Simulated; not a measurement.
**Stability checks on a candidate for PdPtS4**

The cell was found from a structure generator's guess, not taken from experiment.

All numbers below come from DFT PBE, scalar-relativistic, plane waves, PAW. The final run on the 6-atom cell used 420 eV, a Γ-centred 12×12×2 mesh, 0.02 eV smearing and no spin polarisation.

```
CELL_PARAMETERS angstrom
3.56689 0.00000 0.00000
-1.78344 3.08902 0.00000
0.00000 0.00000 12.89114
ATOMIC_POSITIONS crystal
Pd 0.00000 0.00000 0.00000
Pt 0.00000 0.00000 0.50000
S 0.33333 0.66667 0.09561
S 0.33333 0.66667 0.59564
S 0.66667 0.33333 0.40436
S 0.66667 0.33333 0.90439
```

The zero of energy is the elements' standard structures at the same level; no fitted shifts are applied.

**Question.** These tests were run: energy against the elements; phonons on a 2×2×1 q mesh. What do they show?

**Answer.**

```json
{"test": "energy against the elements", "result": "−0.278 eV/atom"}
{"test": "phonons on a 2×2×1 q mesh", "result": "no imaginary mode on the mesh"}
```

It fails none of these tests. Whether a mixture of other phases lies lower isn't tested here.

Weakly bound directions are ill-defined at this level, which has no dispersion term. Spin–orbit coupling, which can matter for Pt, is left out. The reference form of S is held partly by dispersion forces, which this level lacks. The run for the phonons used a 12×12×2 k mesh.

Wall times, where recorded: PBE single point (6 atoms), 4.3 s; PBE cell relaxation (3 runs, 6 atoms), 28 to 97 s each; PBE phonon run, 18 min. They ran on one thread of Intel Xeon Platinum 8488C (Sapphire Rapids). This isn't a like-for-like benchmark. The hosts were shared with other jobs. The program was a development build.
